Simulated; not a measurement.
All numbers below come from DFT PBE, scalar-relativistic, plane waves, PAW. All cells share a 420 eV cutoff and Γ-centred k meshes spaced about 0.3 Å⁻¹ or finer (0.25 for metals, 2π included). Collinear spin in cells that started with moments and kept them past the coarse steps, no spin elsewhere.

All energies are static (0 K, no zero-point motion). All come from trial cells, and lower structures may exist.

Problem. These unrelaxed guesses for HfTi₂S₄ are each relaxed within their symmetry. Order them by the energy at which they end, lowest first.
A.

```
Hf Ti S
1.0
     6.71500   -1.80000    0.00000
     6.71500    1.80000    0.00000
    -2.75941    0.00000    5.60786
Hf Ti S
1 2 4
Direct
  0.00000 0.00000 0.00000
  0.25500 0.25500 0.26000
  0.74500 0.74500 0.74000
  0.12000 0.12000 0.78500
  0.88000 0.88000 0.21500
  0.38000 0.38000 0.71500
  0.62000 0.62000 0.28500
```

B.

```
Hf Ti S
1.0
     6.71500   -1.80000    0.00000
     6.71500    1.80000    0.00000
    -2.75941    0.00000    5.60786
Hf Ti S
1 2 4
Direct
  0.25500 0.25500 0.26000
  0.00000 0.00000 0.00000
  0.74500 0.74500 0.74000
  0.12000 0.12000 0.78500
  0.88000 0.88000 0.21500
  0.38000 0.38000 0.71500
  0.62000 0.62000 0.28500
```

C.

```
Hf Ti S
1.0
     3.42000    0.00000    0.00000
    -1.71000    2.96181    0.00000
     0.00000    0.00000   13.40000
Hf Ti S
1 2 4
Direct
  0.00000 0.00000 0.00000
  0.00000 0.00000 0.76500
  0.00000 0.00000 0.23500
  0.66667 0.33333 0.88000
  0.33333 0.66667 0.12000
  0.66667 0.33333 0.36000
  0.33333 0.66667 0.64000
```

Solution. B (ends in Cm, 0 meV/atom), A (ends in C2/m, 12 meV/atom), C (ends in P-3m1, 89 meV/atom).

For metals, differences of a few meV/atom aren't resolved. No dispersion correction is applied, so the spacing and binding between layers, chains or molecules are poorly described (P-3m1), and this can change margins and order among such cells. Spin–orbit coupling, which can matter for Hf, is left out. The magnetic state reached may not be the lowest. With atoms moved at random, C2/m and P-3m1 came back. Without a clear test, and held by symmetry: Cm. Some structure types and database cells were kept out of the candidates from the start, so a known form may be missing.

Run times: 6 of the runs behind this (PBE cell relaxation; inputs of 7 atoms) needed 20 s to 12 min of wall time each (median 98 s), on one thread of Intel Xeon 6975P-C (Granite Rapids). Launch command: `dft run input.yaml --threads 1 --pin off --max-ram 2560MiB --backend cpu --events-out ev --progress --plain --runs-dir out`. The hosts were shared, and the program was a development build.
